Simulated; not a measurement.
Computed with DFT PBE, scalar-relativistic, plane waves, PAW. All cells share a 420 eV cutoff and Γ-centred k meshes spaced at most about 0.3 Å⁻¹ (2π included). No spin polarisation.

All energies are static (0 K, no zero-point motion).

Two forms of In2SiS5 were relaxed alike.

A.

```cif
data_structure
_symmetry_space_group_name_H-M 'Cmcm'
_symmetry_Int_Tables_number 63
_cell_length_a 5.2084
_cell_length_b 12.5309
_cell_length_c 11.5224
_cell_angle_alpha 90.000
_cell_angle_beta 90.000
_cell_angle_gamma 90.000
_cell_volume 752.01
loop_
_atom_site_label
_atom_site_type_symbol
_atom_site_symmetry_multiplicity
_atom_site_Wyckoff_symbol
_atom_site_fract_x
_atom_site_fract_y
_atom_site_fract_z
_atom_site_occupancy
In1 In 8 f 0.50000 0.34905 0.42881 1
Si1 Si 4 c 0.00000 0.19055 0.25000 1
S1 S 8 f 0.00000 0.05884 0.37907 1
S2 S 8 f 0.00000 0.31384 0.39925 1
S3 S 4 c 0.50000 0.22525 0.25000 1
```

B.

```cif
data_structure
_symmetry_space_group_name_H-M 'P-3m1'
_symmetry_Int_Tables_number 164
_cell_length_a 3.6365
_cell_length_b 3.6365
_cell_length_c 17.1254
_cell_angle_alpha 90.000
_cell_angle_beta 90.000
_cell_angle_gamma 120.000
_cell_volume 196.13
loop_
_atom_site_label
_atom_site_type_symbol
_atom_site_symmetry_multiplicity
_atom_site_Wyckoff_symbol
_atom_site_fract_x
_atom_site_fract_y
_atom_site_fract_z
_atom_site_occupancy
In1 In 2 d 0.33333 0.66667 0.39266 1
Si1 Si 1 a 0.00000 0.00000 0.00000 1
S1 S 2 d 0.66667 0.33333 0.92793 1
S2 S 2 d 0.66667 0.33333 0.31423 1
S3 S 1 b 0.00000 0.00000 0.50000 1
```

Question: Which form is favoured at zero pressure, and by what margin per atom?

Answer: B is lower, by 39 meV/atom. A has space group Cmcm (No. 63), 23.5 Å³/atom and a gap of 0.65 eV on its mesh; B has space group P-3m1 (No. 164), 24.5 Å³/atom and a gap of 0.69 eV. Counting S atoms around In and Si (those within 1.25 times the shortest such distance or 1.15 times the sum of covalent radii, 1.27 where that leaves under three; a plus sign parts nearer from farther groups), A has In 6, Si 4+2 and B has In 3+3, Si 6. In A, In has 5 S at 2.50–2.69 Å and 1 S at 2.84 Å; Si has 4 S at 2.22–2.31 Å and 2 S at 2.64 Å; S on a site of symmetry m has 1 Si at 2.22 Å, 1 In at 2.50 Å and 1 In at 2.69 Å; 2 more sites not described. In B, around In lie 3 S at 2.49 Å and 3 S at 2.79 Å; Si has 6 S at 2.44 Å; S on a site of symmetry 3m has 3 Si at 2.44 Å; 2 more sites not described. Both come from invented guesses. The lowest form computed isn't among them: it has space group C2 (No. 5), 26.9 Å³/atom and lies 139 meV/atom below the best shown.

No dispersion correction is applied, so the spacing and binding between layers, chains or molecules are poorly described (P-3m1), and this can change margins and order among such cells. Kohn–Sham gaps at this level usually fall short of measured ones. Cells relaxed within their symmetry can be saddle points. Some types were kept out of the candidates beforehand, so the set may lack a known form.
